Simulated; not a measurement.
**Kick test of a cell of Mg₃CdS₄**

The cell was found from a structure generator's guess, not taken from experiment.

All numbers below come from DFT PBE, scalar-relativistic, plane waves, PAW. Plane waves to 420 eV, a k mesh through Γ of 8×8×4 on the computed 8-atom cell and Gaussian smearing (0.02 eV); no spin polarisation.

The cell below (8 atoms, space group P4/mmm (No. 123)) is relaxed within its symmetry.

```
Mg Cd S
1.0
     3.75228    0.00000    0.00000
     0.00000    3.75228    0.00000
     0.00000    0.00000   10.63238
Mg Cd S
3 1 4
Direct
  0.00000 0.00000 0.75439
  0.50000 0.50000 0.00000
  0.00000 0.00000 0.24561
  0.50000 0.50000 0.50000
  0.00000 0.00000 0.00000
  0.50000 0.50000 0.24316
  0.00000 0.00000 0.50000
  0.50000 0.50000 0.75684
```

For the test it was strained at random (σ = 1.5 % a component), the atoms were moved at random (σ = 0.10 Å), and all was relaxed again on a coarse 4×4×2 mesh (in the run’s order of axes) with 0.10 eV smearing, with no symmetry imposed.

Problem. Is the structure stable against such a distortion?

Solution. It returns, within 1 meV/atom of the unmoved cell on that mesh and with the same symmetry when read at 0.1 Å. No instability shows in this cell; modes of other wave vectors, which need another repeat, aren't tested. Another cell of Mg3CdS4 relaxed alike, in P-4m2, lies 39 meV/atom lower, so this cell isn't the stable form at this level.

Wall times with 8 atoms in the input, where recorded: PBE single point, 7.2 s; PBE cell relaxation (3 runs), 1.8 to 2.7 min each. They ran on one thread of Intel Xeon at 2.5 GHz (Skylake/Cascade Lake). Launch command: `dft run input.yaml --threads 1 --pin off --max-ram 2560MiB --backend cpu --events-out ev --progress --plain --runs-dir out`. This isn't a like-for-like benchmark. The hosts were shared with other jobs. The program was a development build.
